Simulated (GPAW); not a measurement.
# AlCu (I-4m2) in GPAW: single point with PBE

Aim: the single point of AlCu with PBE.

Everything below comes from runs of GPAW 26.7.0. Logs are shortened: lines on timing, memory, paths and dates and some standing lists are left out, and cuts for length are marked. The log counts tension as positive stress, the text compression.

## 1. The cell of the first run

It takes space group I-4m2 (No. 119, tetragonal). The conventional cell has a = 3.319 Å, b = 3.319 Å, c = 4.514 Å, α = 90.00°, β = 90.00°, γ = 90.00°. Al (site symmetry -4m2) is surrounded by 4 Cu at 2.01 Å. Cu (site symmetry -4m2) is surrounded by 4 Al at 2.01 Å.

The cell was built by a generator and needn't be a form met in nature.

## 2. Single point, PBE (strain = 0.04)

File run.py:

```python
from ase.dft.bandgap import bandgap
from ase.io import read, write
from ase.units import GPa
from gpaw import GPAW, PW

atoms = read('AlCu.xyz')

calc = GPAW(mode=PW(600),
            xc='PBE',
            kpts={'size': (10, 10, 10), 'gamma': True},
            occupations={'name': 'fermi-dirac', 'width': 0.05},
            nbands=17,
            convergence={'density': 1e-05, 'energy': 1e-05},
            maxiter=150,
            txt='gpaw.txt')
atoms.calc = calc
energy = atoms.get_potential_energy()
forces = atoms.get_forces()
stress = atoms.get_stress()
calc.write('gs.gpw')
write('result.traj', atoms)
print(f'Energy: {energy:.6f} eV')
print('Forces (eV/A):')
print(forces.round(4))
print('Stress (GPa):', (stress / GPa).round(3))
print('Fermi level:', round(calc.get_fermi_level(), 4), 'eV')
print(f'Gap: {bandgap(calc)[0]:.4f} eV, direct: {bandgap(calc, direct=True)[0]:.4f} eV')
```

File AlCu.xyz:

```xyz
2
Lattice="0.0000000000 2.3470379712 2.2567672800 2.3470379712 0.0000000000 2.2567672800 2.3470379712 2.3470379712 0.0000000000" Properties=species:S:1:pos:R:3 pbc="T T T"
Al     3.5205569568      3.5205569568      3.3851509200
Cu     0.0000000000      0.0000000000      0.0000000000
```

Potentials or basis: GPAW PAW data sets (gpaw-data 1.2.1), pw.

Started as:

```console
OMP_NUM_THREADS=1 python run.py
```

gpaw.txt:

```text
__  _  _
 | _ |_)|_||  |
 |__||  | ||/\| - 26.7.0

Input parameters:
  mode=PW(ecut=600.0),
  convergence={'density': 1e-05, 'energy': 1e-05},
  kpts=MonkhorstPack(size=(10, 10, 10), gamma=True),
  maxiter=150,
  nbands=17,
  occupations=Occupations(name='fermi-dirac', width=0.05),
  xc=XC(name='PBE')

Diagonalizing LCAO Hamiltonian
Converting LCAO to pw mode

                  Al

       Cu

Atoms  # Å, Bohr magnetons
|   | symbol |        x |        y |        z |    initial magnetic moments |
|---|--------|----------|----------|----------|-----------------------------|
| 0 |     Al | 3.520557 | 3.520557 | 3.385151 | ( 0.0000,  0.0000,  0.0000) |
| 1 |     Cu | 0.000000 | 0.000000 | 0.000000 | ( 0.0000,  0.0000,  0.0000) |

Unit cell  # Å
| periodic |        x |        y |        z |  lengths |    angles |
|----------|----------|----------|----------|----------|-----------|
|      yes | 0.000000 | 2.347038 | 2.256767 | 3.256008 | 59.355755 |
|      yes | 2.347038 | 0.000000 | 2.256767 | 3.256008 | 59.355755 |
|      yes | 2.347038 | 2.347038 | 0.000000 | 3.319213 | 61.288490 |

Number of symmetries: 8
Symmetry operations  # r_c * U_cc + t_c -> r_c
|   | kind |            matrix            |
|---|------|------------------------------|
| 0 |  E   |  1, 0, 0,  0, 1, 0,  0, 0, 1 |
| 1 |  σ   |  1, 0,-1,  0, 1,-1,  0, 0,-1 |
| 2 |  σ   |  0, 1, 0,  1, 0, 0,  0, 0, 1 |
| 3 |  C2  |  0, 1,-1,  1, 0,-1,  0, 0,-1 |
| 4 |  C2  |  0,-1, 1,  0,-1, 0,  1,-1, 0 |
| 5 |  S4  |  0,-1, 0,  0,-1, 1,  1,-1, 0 |
| 6 |  S4  | -1, 0, 1, -1, 0, 0, -1, 1, 0 |
| 7 |  C2  | -1, 0, 0, -1, 0, 1, -1, 1, 0 |

BZ-sampling:
  Number of BZ points: 1000
  Number of IBZ points: 102

  Monkhorst-Pack size: [10, 10, 10]
  Monkhorst-Pack shift: [0.05, 0.05, 0.05]

K-points  # in reciprocal-cell coordinates
|     |                                coordinates |     weight |
|-----|--------------------------------------------|------------|
|   0 | (  0.00000000,   0.00000000,   0.00000000) | 0.00100000 |
|   1 | (  0.10000000,   0.00000000,   0.10000000) | 0.00400000 |
|   2 | (  0.10000000,   0.10000000,   0.00000000) | 0.00200000 |
|   3 | (  0.10000000,   0.10000000,   0.10000000) | 0.00800000 |
|   4 | (  0.10000000,   0.10000000,   0.20000000) | 0.00400000 |
|   5 | (  0.20000000,   0.00000000,   0.20000000) | 0.00400000 |
|   6 | (  0.20000000,   0.10000000,   0.10000000) | 0.00800000 |
|   7 | (  0.20000000,   0.10000000,   0.20000000) | 0.01600000 |
|   8 | (  0.20000000,   0.10000000,   0.30000000) | 0.00800000 |
|   9 | (  0.20000000,   0.20000000,   0.00000000) | 0.00200000 |
| ... |                                            |            |
| 101 | (  0.50000000,   0.50000000,   0.50000000) | 0.00400000 |

Plane wave coefficients: 849
Cutoff: 600.0 eV

Spin-components: 1 (collinear spins)
Bands:           17
Projectors:      11
Spin-degeneracy: 2
Datatype:        complex128

Parallelization:
  kpt:    1
  domain: 1
  band:   1

Density:
  Valence electrons: 14.0
  Components: 1
  Grid points: [20 20 20]
  Charge: 0.0  # |e|

Potential:
  Grid points: [20 20 20]

species:
  Al:
    name:    Aluminium
    Z:       13.0
    valence: 3
    core:    10
    charge:  0.0  # [|e|]
    compensation charges:
      type: gauss
      rc: 0.34  # [Å]
      lmax: 2
    cutoffs:
      filter: 1.91  # [Å]
      core: 2.36  # [Å]
    projectors
    | kind |    occ | energy [eV] | rcut [Å] |
    |------|--------|-------------|----------|
    |   3s |  2.000 |      -7.753 |    1.085 |
    |   3p |  1.000 |      -2.712 |    1.085 |
    |    s |        |      19.459 |    1.085 |
    |    p |        |      24.499 |    1.085 |
    |    d |        |       0.000 |    1.085 |

    Using partial waves for Al as LCAO basis

  Cu:
    name:    Copper
    Z:       29.0
    valence: 11
    core:    18
    charge:  0.0  # [|e|]
    compensation charges:
      type: gauss
      rc: 0.33  # [Å]
      lmax: 2
    cutoffs:
      filter: 2.06  # [Å]
      core: 2.43  # [Å]
    projectors
    | kind |    occ | energy [eV] | rcut [Å] |
    |------|--------|-------------|----------|
    |   4s |  1.000 |      -4.609 |    1.164 |
    |   4p |  0.000 |      -0.698 |    1.164 |
    |   3d | 10.000 |      -5.039 |    1.058 |
    |    s |        |      22.603 |    1.164 |
    |    p |        |      26.513 |    1.164 |
    |    d |        |      22.172 |    1.058 |

    Using partial waves for Cu as LCAO basis

Reference energy: -51624.875106  # eV

eigensolver:
  PPCG
  Converge bands: occupied
  niter=2

density mixing:
  MSR1-Mixer
  Pratt-step length: 0.05
  Maximum mixing coefficient: 0.75
  Old densities: 10
  SVD Regularization: 0.005
  Good broyden scale: 1.0
  Trust region scale: 1.0
  Backstep threshold: 4.0
  History deletion threshold: 6.0
  Fourier metric: weight=20.0, sigma=0.015

occupation numbers:
  Fermi-Dirac:
    width: 0.0500  # eV

poisson solver:
  ecut: 4800.0  # eV

xc functional:
  name: PBE with 2 nearest neighbor stencil

convergence criteria:
- Maximum integral of absolute [dens]ity change: 1e-05 electrons / valence electron
- Maximum [total energy] change in last 3 cyles: 1e-05 eV / valence electron
- Maximum integral of absolute [eigenst]ate change: 4e-08 eV^2 / valence electron
maximum number of iterations: 150

SCF iterations
|iter     | |      energy | eigst |  dens |
|---------|-|-------------|-------|-------|
|iter:   1| |   -4.891102 | +0.41 |       |
|iter:   2| |   -4.088051 | -1.98 | -0.83 |
|iter:   3| |   -3.257535 | -1.53 | -0.98 |
|iter:   4| |   -3.206339 | -2.88 | -1.47 |
|iter:   5| |   -3.182714 | -2.27 | -1.68 |
|iter:   6| |   -3.182935 | -4.54 | -2.73 |
|iter:   7| |   -3.182922 | -4.70 | -3.00 |
|iter:   8| |   -3.182918c| -6.83 | -3.66 |
|iter:   9| |   -3.182916c| -7.04 | -3.94 |
|iter:  10| |   -3.182916c| -7.51c| -4.68 |
|iter:  11| |   -3.182916c| -7.72c| -4.99 |
|iter:  12| |   -3.182916c| -8.78c| -5.91c|

Converged in 12 steps
Energy contributions relative to reference atoms: (reference = -51624.875106)

Energy contributions:
  Kinetic:          37.170554
  Coulomb:         -28.024048
  Zero:              0.064546
  External:          0.000000
  Xc:              -12.391281
  Entropy:          -0.005373
  Spinorbit:         0.000000
  ----------------------------
  Free energy:      -3.185602
  Extrapolated:     -3.182916

dipole moment: (-7.406523, -7.406523, -7.121656)  # |e|*Ang

Fermi level: 9.062
Eigenvalues  # (at kpt = [0.000, 0.000, 0.000])
| band index |      eig [eV] | occ [0-2] |
|------------|---------------|-----------|
|          0 |        -2.329 |     2.000 |
|          1 |         3.269 |     2.000 |
|          2 |         3.269 |     2.000 |
|          3 |         3.284 |     2.000 |
|          4 |         3.765 |     2.000 |
|          5 |         3.899 |     2.000 |
|          6 |        16.282 |     0.000 |
|          7 |        16.282 |     0.000 |
|          8 |        16.496 |     0.000 |
|          9 |        18.560 |     0.000 |
|         10 |        18.560 |     0.000 |
|         11 |        18.570 |     0.000 |
|         12 |        23.060 |     0.000 |
|         13 |        23.388 |     0.000 |
|        ... |               |           |
|         16 |        25.193 |     0.000 |

No gap
No difference between direct/indirect transitions

Forces  # eV/Ang
|        x |        y |       z |
|----------|----------|---------|
|  0.00000 | -0.00000 | 0.00000 |  # Al   0
| -0.00000 |  0.00000 | 0.00000 |  # Cu   1

Stress tensor  # eV/Ang^3
|         x |         y |         z |
|-----------|-----------|-----------|
| -0.558593 |  0.000000 |  0.000000 |
|  0.000000 | -0.558593 |  0.000000 |
|  0.000000 |  0.000000 | -0.506319 |

# Writing to gs.gpw (mode='')
```

Wall time 31 s (1 thread of Arm Neoverse V1, shared host); peak memory 0.16 GiB.

What came out:

- Free energy: -3.1856 eV
- Pressure: 86.7 GPa
- Band gap on the k mesh: none (metal or under the smearing width)

Caveat: with these Cu and Au data sets, volumes or pressures lay over 1.5 % or 2 GPa off other programs in two to four cells of ten; the density grid can change from cell to cell, which puts small steps into energies and stress; the cell as given lies far from equilibrium.
